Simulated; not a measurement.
**Relaxation of NbN**

The start is NbN, a known structure type filled with other elements, at an estimated volume. Where does it settle when we relax cell and atoms, and what is it like there?

Computed, not measured: unnamed code, DFT, PBE, with U = 2.06 eV and J = 0.72 eV on Nb d, spin-orbit coupling, plane waves, PAW.

## Step 1: The cell

The structure is cubic, space group Fm-3m (No. 225). The conventional cell has a = 4.407 Å, b = 4.407 Å, c = 4.407 Å, α = 90.00°, β = 90.00°, γ = 90.00°. Around Nb (site symmetry m-3m) lie 6 N at 2.20 Å. N (site symmetry m-3m) has 6 Nb at 2.20 Å as nearest neighbours.

In its conventional cell, by symmetry (the run takes the cell typed in the input):

```cif
data_structure
_symmetry_space_group_name_H-M 'Fm-3m'
_symmetry_Int_Tables_number 225
_cell_length_a 4.4069
_cell_length_b 4.4069
_cell_length_c 4.4069
_cell_angle_alpha 90.000
_cell_angle_beta 90.000
_cell_angle_gamma 90.000
_cell_volume 85.58
loop_
_atom_site_label
_atom_site_type_symbol
_atom_site_symmetry_multiplicity
_atom_site_Wyckoff_symbol
_atom_site_fract_x
_atom_site_fract_y
_atom_site_fract_z
_atom_site_occupancy
Nb1 Nb 4 a 0.00000 0.00000 0.00000 1
N1 N 4 b 0.50000 0.00000 0.00000 1
```

The first density is read from a saved solution for the starting cell.

## Step 2: The walk to rest

input.yaml reads:

```yaml
crystal:
  lattice:
    - [0.0, 2.20342656, 2.20342656]
    - [2.20342656, 0.0, 2.20342656]
    - [2.20342656, 2.20342656, 0.0]
  atoms:
    - { symbol: Nb, position: [0.0, 0.0, 0.0] }
    - { symbol: "N", position: [0.5, 0.5, 0.5] }
kpoints:
  mp_grid: { grid: [9, 9, 9], shift: [0, 0, 0] }
magnetization:
  noncollinear: true
  spin_orbit: true
scf:
  occupations: { method: fermi_dirac }
  lower_state_search: "off"
hamiltonian:
  pseudopotentials: { kind: paw_fr }
  xc: pbe
  hubbard:
    projectors: all-electron-ortho-atomic
    sites: [{ species: Nb, l: d, u: 2.06, j: 0.72 }]
basis:
  ecutwfc: 420
  fft_grid_basis: typed
relax:
  max_steps: 40
  cell: { p_target: 0.0 }
  f_tol: 0.03
output:
  forces: true
  stress: true
  eigenvalues: true
  bader: true
  populations: true
  elf: true
  write_potential: true
  volumetric_format: npy
  dos:
    e_range: [-12, 8]
    de: 0.05
    projected: { site_lists: { "N": ["N"], Nb: [Nb] } }
    method: { smearing: { sigma: 0.1, scheme: gaussian } }
checkpoint:
  read: saved_state
```

Command:

```console
dft run input.yaml --threads 2 --pin off --max-ram 3584MiB --backend cpu --events-out ev --progress --plain --runs-dir out
```

Before running it: what results should come out? Wanted: moves; energy gained; largest move; cell; volume; pressure at the end; character; Bader charges.

The runs gave:

```
                                                 quantity                                                                      value
                                                    moves                                                                          2
                                            energy gained                                                               1.4 meV/atom
                                             largest move                                                                     0.00 Å
                     space group (0.01 Å), before / after                                                              Fm-3m / Fm-3m
                                                     cell  a = 3.130 Å, b = 3.130 Å, c = 3.130 Å, α = 60.00°, β = 60.00°, γ = 60.00°
                                                   volume                                                     10.84 Å³/atom (+1.3 %)
                                      pressure at the end                                                                   0.03 GPa
                                                character                                                                      metal
density of states, mean within 0.25 eV of the Fermi level                                                       0.98 per eV per cell
                                            Bader charges                                                        Nb +1.77, N -1.77 e
```

What this shows: The volume grew by 1.3 %, and the atoms end where they began within the cell; the energy fell by 1.4 meV per atom. With 48 symmetry operations imposed, the end may be a saddle point towards distortions that break them. Bands cross the Fermi level: a metal; within 0.25 eV of the Fermi level the density of states averages 0.98 per eV per cell, mostly Nb d (81 %) and N p (15 %). Nb loses most charge (+1.77 e on average) and N gains most (-1.77 e).

Caveats: started without moments under time reversal, so no moment could form; a Hubbard term without moments, so a magnetic state may lie lower.

Timing: the run behind this (2 atoms in its input) took 21 s of wall time on 2 threads of Arm Neoverse V2. The host was shared, so the time is rough. The program was a development build.
